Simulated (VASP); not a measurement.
# Al (P6/mmm) in VASP: further runs, part 2 of 2

VASP 6.6.1. Earlier steps stand in the parts before.

### 4 Single point, LDA

This run uses another cell than the first one, of 18.46 Å³/atom, 1.120 times its volume.

INCAR reads:

```
SYSTEM = Al
PREC = Accurate
ENCUT = 520
EDIFF = 1E-7
ISMEAR = -1
SIGMA = 0.1
LREAL = .False.
LASPH = .True.
NELM = 80
ALGO = Normal
ISIF = 2
LWAVE = .False.
LCHARG = .False.
NBANDS = 12
```

KPOINTS reads:

```
regular mesh
0
Gamma
  9 9 13
  0 0 0
```

POSCAR reads:

```
Al
1.0
    4.6927693150      0.0000000000      0.0000000000
   -2.3463846575      4.0640574409      0.0000000000
    0.0000000000      0.0000000000      2.9034889795
Al
3
Direct
    1.0000000000      1.0000000000      0.0000000000
    0.3333333333      0.6666666667      0.5000000000
    0.6666666667      0.3333333333      0.5000000000
```

Potentials or basis: VASP PAW LDA potentials, release 64 (Al).

Command:

```console
$ cat potpaw_LDA.64/Al/POTCAR > POTCAR
$ mpirun -np 1 vasp_std > vasp.out
```

OUTCAR:

```text
SYSTEM = Al
   PREC = Accurate
   ENCUT = 520
   EDIFF = 1E-7
   ISMEAR = -1
   LREAL = .False.
   LASPH = .True.
   NELM = 80
   ISIF = 2

 ion  position               nearest neighbor table
   1  0.000  0.000  0.000-   2 3.07   3 3.07   2 3.07   3 3.07   3 3.07   3 3.07   2 3.07   2 3.07
                             3 3.07   3 3.07   2 3.07   2 3.07
   2  0.333  0.667  0.500-   3 2.71   3 2.71   3 2.71   1 3.07   1 3.07   1 3.07   1 3.07   1 3.07
                             1 3.07
   3  0.667  0.333  0.500-   2 2.71   2 2.71   2 2.71   1 3.07   1 3.07   1 3.07   1 3.07   1 3.07
                             1 3.07

  LATTYP: Found a hexagonal cell.
 ALAT       =     4.6927693150
 C/A-ratio  =     0.6187154715

  Lattice vectors:

 A1 = (   4.6927693150,   0.0000000000,   0.0000000000)
 A2 = (  -2.3463846575,   4.0640574409,   0.0000000000)
 A3 = (   0.0000000000,   0.0000000000,   2.9034889795)

Analysis of symmetry for initial positions (statically):
=====================================================================
 Subroutine PRICEL returns:
 Original cell was already a primitive cell.

 Routine SETGRP: Setting up the symmetry group for a
 hexagonal supercell.

 Subroutine GETGRP returns: Found 24 space group operations
 (whereof 24 operations were pure point group operations)
 out of a pool of 24 trial point group operations.

The static configuration has the point symmetry D_6h.

Analysis of symmetry for dynamics (positions and initial velocities):
=====================================================================
 Subroutine PRICEL returns:
 Original cell was already a primitive cell.

 Routine SETGRP: Setting up the symmetry group for a
 hexagonal supercell.

 Subroutine GETGRP returns: Found 24 space group operations
 (whereof 24 operations were pure point group operations)
 out of a pool of 24 trial point group operations.

The dynamic configuration has the point symmetry D_6h.

 Subroutine INISYM returns: Found 24 space group operations
[... 129 lines left out ...]
   LRPA    =     F    only Hartree local field effects (RPA)
 non-spin polarized calculation
  energy-cutoff  :      520.00
  volume of cell :       55.37
 maximum number of plane-waves:      1529
 NGX is ok and might be reduce to    36
   NGX = 17   NGY = 17   NGZ = 11

 number of electron       9.0000000 magnetization

 Free energy of the ion-electron system (eV)
  ---------------------------------------------------
  ext. energy  EPLUGINS =         0.00000000
  ---------------------------------------------------
  free energy    TOTEN  =       -12.08884528 eV

  energy without entropy =      -12.03640460  energy(sigma->0) =      -12.06262494

 E-fermi :   6.6273     XC(G=0):  -9.9302

 val. band max:        6.6080216336   @ k =   0.1111   0.0000   0.4615
 cond. band min:       6.6794424222   @ k =   0.2222   0.1111   0.0000
 fundamental gap:      0.0714207886
 Fermi energy:         6.6273090564

 k-point     1 :       0.0000    0.0000    0.0000
  band No.  band energies     occupation
      1      -3.6830      2.00000
      2       4.8440      2.00000
      3       4.8440      2.00000
      4       4.9499      2.00000
      5       4.9499      2.00000
      6       5.2163      2.00000
      7       5.3282      2.00000
      8      12.4689      0.00000
      9      13.5746      0.00000
     10      19.3614      0.00000
     11      19.4989      0.00000
     12      19.5888      0.00000
[... 331 lines left out ...]
 k-point    24 :       0.3333    0.3333    0.0769
  band No.  band energies     occupation
      1      -0.6529      2.00000
      2      -0.6163      2.00000
      3      -0.6163      2.00000
      4       7.7587      0.00002
      5       7.9793      0.00000
      6       7.9793      0.00000
      7      13.0099      0.00000
      8      13.0099      0.00000
      9      13.2814      0.00000
     10      15.5267      0.00000
     11      15.5267      0.00000
     12      15.7357      0.00000

 [... further k-points ...]

------------------------ aborting loop because EDIFF is reached ----------------------------------------

  FORCE on cell =-STRESS in cart. coord.  units (eV):
  Direction    XX          YY          ZZ          XY          YZ          ZX
  --------------------------------------------------------------------------------------
  -------------------------------------------------------------------------------------
  Total       -2.0250956     -2.0250956     -2.6281362      0.0000000     -0.0000000      0.0000000
  in kB      -58.5931541    -58.5931541    -76.0412471      0.0000000     -0.0000000      0.0000000
  external PRESSURE =     -64.4091851 kB  Pullay stress =       0.0000000 kB

 VOLUME and BASIS-vectors are now :
 -----------------------------------------------------------------------------
  energy-cutoff  :      520.00
  volume of cell :       55.37
      direct lattice vectors                 reciprocal lattice vectors
     4.692769315  0.000000000  0.000000000     0.213093790  0.123029757  0.000000000
    -2.346384657  4.064057441  0.000000000     0.000000000  0.246059514  0.000000000
     0.000000000  0.000000000  2.903488980     0.000000000  0.000000000  0.344413224

 POSITION                                       TOTAL-FORCE (eV/Angst)
 -----------------------------------------------------------------------------------
      0.00000      0.00000      0.00000         0.000000      0.000000      0.000000
     -0.00000      2.70937      1.45174        -0.000000      0.000000      0.000000
      2.34638      1.35469      1.45174         0.000000     -0.000000     -0.000000
 -----------------------------------------------------------------------------------
    total drift:                               -0.000000     -0.000000     -0.000000

  FREE ENERGIE OF THE ION-ELECTRON SYSTEM (eV)
  ---------------------------------------------------
  free  energy   TOTEN  =       -12.0888452843 eV

  energy  without entropy=      -12.0364046045  energy(sigma->0) =      -12.06262494
```

OSZICAR:

```text
N       E                     dE             d eps       ncg     rms          rms(c)
DAV:   1     0.114439748480E+01    0.11444E+01   -0.28791E+03  2016   0.523E+02
DAV:   2    -0.117872176030E+02   -0.12932E+02   -0.12348E+02  2500   0.736E+01
DAV:   3    -0.121758046915E+02   -0.38859E+00   -0.38524E+00  2620   0.982E+00
DAV:   4    -0.121779571304E+02   -0.21524E-02   -0.21517E-02  2408   0.956E-01
DAV:   5    -0.121779728247E+02   -0.15694E-04   -0.15694E-04  2468   0.807E-02    0.202E+00
DAV:   6    -0.121208587764E+02    0.57114E-01   -0.22808E-02  2416   0.588E-01    0.115E+00
DAV:   7    -0.120894855963E+02    0.31373E-01   -0.28522E-02  2384   0.701E-01    0.201E-01
DAV:   8    -0.120888989312E+02    0.58667E-03   -0.13501E-03  2440   0.168E-01    0.118E-01
DAV:   9    -0.120888456697E+02    0.53262E-04   -0.77089E-05  2440   0.445E-02    0.348E-02
DAV:  10    -0.120888454030E+02    0.26674E-06   -0.25833E-06  2500   0.893E-03    0.958E-03
DAV:  11    -0.120888452903E+02    0.11273E-06   -0.34801E-07  2312   0.262E-03    0.249E-03
DAV:  12    -0.120888452843E+02    0.59816E-08   -0.26321E-08  1416   0.827E-04
   1 F= -.12088845E+02 E0= -.12062625E+02  d E =-.524407E-01
```

stdout:

```text
POSCAR found type information on POSCAR Al
 POSCAR found :  1 types and       3 ions
 scaLAPACK will be used
 LDA part: xc-table for (Slater(with rela. corr.)+CA(PZ))
 , standard interpolation
 POSCAR, INCAR and KPOINTS ok, starting setup
 FFT: planning ... GRIDC
 FFT: planning ... GRID_SOFT
 FFT: planning ... GRID
 WAVECAR not read
 entering main loop
```

Run time: 16 s. Hardware: 1 thread of Intel Xeon 6975P-C (Granite Rapids), shared host; peak memory 0.17 GiB.

What came out:

```
Free energy            : -12.0888 eV
Pressure               : -6.4 GPa
Band gap on the k mesh : none (metal or under the smearing width)
```

Stress tensor (GPa, compression positive):
```
-5.86  0.00  0.00
 0.00 -5.86  0.00
 0.00  0.00 -7.60
```

### 5 Single point, LDA

This run uses another cell than the first one, of 15.82 Å³/atom, 0.960 times its volume.

INCAR reads:

```
SYSTEM = Al
  PREC = Accurate
  ENCUT = 520
  EDIFF = 1E-6
  ISMEAR = -1
  SIGMA = 0.1
  LREAL = .FALSE.
  LASPH = .TRUE.
  NELM = 80
  ALGO = Fast
  ISIF = 2
  LWAVE = .FALSE.
  LCHARG = .FALSE.
  GGA = CA
  NBANDS = 12
```

KPOINTS reads:

```
regular mesh
0
G
  9 9 13
  0 0 0
```

POSCAR reads:

```
Al
1.0
    4.4577284518      0.0000000000      0.0000000000
   -2.2288642259      3.8605060824      0.0000000000
    0.0000000000      0.0000000000      2.7580655610
Al
3
Direct
    1.0000000000      1.0000000000      0.0000000000
    0.3333333333      0.6666666667      0.5000000000
    0.6666666667      0.3333333333      0.5000000000
```

Command:

```console
$ cat potpaw_LDA.64/Al/POTCAR > POTCAR
$ mpirun -np 1 vasp_std > vasp.out
```

Run time: 15 s. Hardware: 1 thread of Intel Xeon 6975P-C (Granite Rapids), shared host; peak memory 0.16 GiB.

The run converged. Its results:

```yaml
Free_energy: -12.2021 eV
Pressure: 3.3 GPa
Band_gap_on_the_k_mesh: none (metal or under the smearing width)
```

Stress tensor (GPa, compression positive):
```
4.38 0.00 0.00
0.00 4.38 0.00
0.00 0.00 1.01
```

Levels at points of the mesh, in eV from the Fermi level:
```csv
k point,band 1,band 2,band 3,band 4,band 5,band 6,band 7,band 8,band 9
"(0.00, 0.00, 0.00)",-11.39,-2.18,-2.18,-2.09,-2.09,-1.10,-0.98,6.58,7.52
```

### 6 Overview

| cell | k mesh | gap on the mesh (eV) | pressure (GPa) |
| --- | --- | --- | --- |
| P6/mmm, 16.48 Å³/atom | 11 × 11 × 15 | none | 0.0 |
| P6/mmm, 14.5 Å³/atom | 9 × 9 × 13 | none | 12.4 |
| P6/mmm, 18.46 Å³/atom | 9 × 9 × 13 | none | -6.4 |
| P6/mmm, 15.82 Å³/atom | 9 × 9 × 13 | none | 3.3 |

Alike in all rows: task single point; level LDA; potentials or basis VASP PAW LDA potentials, release 64 (Al); no spin polarisation; cutoff (eV) 520; smearing fermi-dirac 0.1 eV.

Every run on the cell as given and a fine mesh finds a metal.

Absolute energies hang on the potentials; compare differences alone.
